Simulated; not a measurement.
# BeBr2 (CdCl2 type): G0W0 against its settings

BeBr2 in the CdCl2 structure, relaxed with r2SCAN+rVV10; one-shot G0W0 without spin-orbit coupling. No spin polarisation. The prototype was imposed, so other structures may be more stable.

```yaml
crystal:
  lattice:
    - [1.74279, 1.00620, 6.11286]
    - [-1.74279, 1.00620, 6.11286]
    - [0.00000, -2.01240, 6.11286]
  atoms:
    - { symbol: Be, position: [0.00000, 0.00000, 0.00000] }
    - { symbol: Br, position: [0.25883, 0.25883, 0.25883] }
    - { symbol: Br, position: [0.74117, 0.74117, 0.74117] }
```

Gaps are read over the mesh points alone. G0W0 values are finite-basis, finite-mesh values.
```
 start       potentials      frequency model   mesh  empty bands  screening cutoff (eV)  Kohn-Sham gap (eV)  G0W0 gap (eV)       rough cost
   PBE              PAW  contour deformation  4×4×4          104                     80                4.08           5.58  50 core-seconds
   PBE              PAW  contour deformation  4×4×4          241                    140                4.08           5.77   3 core-minutes
   PBE              PAW  contour deformation  4×4×4          444                    210                4.08           5.85  11 core-minutes
 HSE06              PAW  contour deformation  4×4×4          241                    140                5.16           6.23   6 core-minutes
   LDA              PAW  contour deformation  4×4×4          241                    140                3.97           5.66   3 core-minutes
r2SCAN              PAW  contour deformation  4×4×4          241                    140                4.63           6.03   4 core-minutes
   PBE              PAW     Godby-Needs pole  4×4×4          241                    140                4.08           5.73   5 core-minutes
   PBE              PAW  contour deformation  6×6×6          104                     80                3.97           5.47   7 core-minutes
   PBE  norm-conserving  contour deformation  4×4×4          241                    140                4.09           5.70  16 core-minutes
```

Over the mesh points the PBE gap of 4.08 eV becomes a quasiparticle gap of 5.85 eV (k = (1/4, -1/2, -1/2) to F), a change of +1.77 eV. Renormalisation factors Z lie between 0.78 and 0.82.

Raising bands and cutoff together moves the gap by +0.19 eV (80 to 140 eV), then +0.08 eV (140 to 210 eV); the last step is still large, so the basis limit isn't reached. Starting from HSE06 (5.16 eV against PBE's 4.08 eV) gives 6.23 eV, +0.46 eV from G0W0@PBE at the same screening cutoff. Starting from LDA (3.97 eV against PBE's 4.08 eV) gives 5.66 eV, -0.11 eV from G0W0@PBE at the same screening cutoff. Starting from r2SCAN (4.63 eV against PBE's 4.08 eV) gives 6.03 eV, +0.26 eV from G0W0@PBE at the same screening cutoff. The Godby-Needs plasmon pole differs from contour deformation by -0.04 eV. A 6×6×6 mesh in place of 4×4×4 changes the opening over PBE by -0.01 eV (the gap on the mesh by -0.11 eV, the PBE gap by -0.11 eV). Norm-conserving potentials (wave cutoff 1800 eV against 420 eV) shift the quasiparticle gap by -0.07 eV and the PBE gap by +0.01 eV. r2SCAN runs take a wave cutoff of 500 eV.

Coordinates of k points refer to the reciprocal vectors of the primitive cell of the runs.

Hardware for the timed runs behind this: 2 threads of Arm Neoverse V1. The hosts were shared with other jobs. The program was a development build.
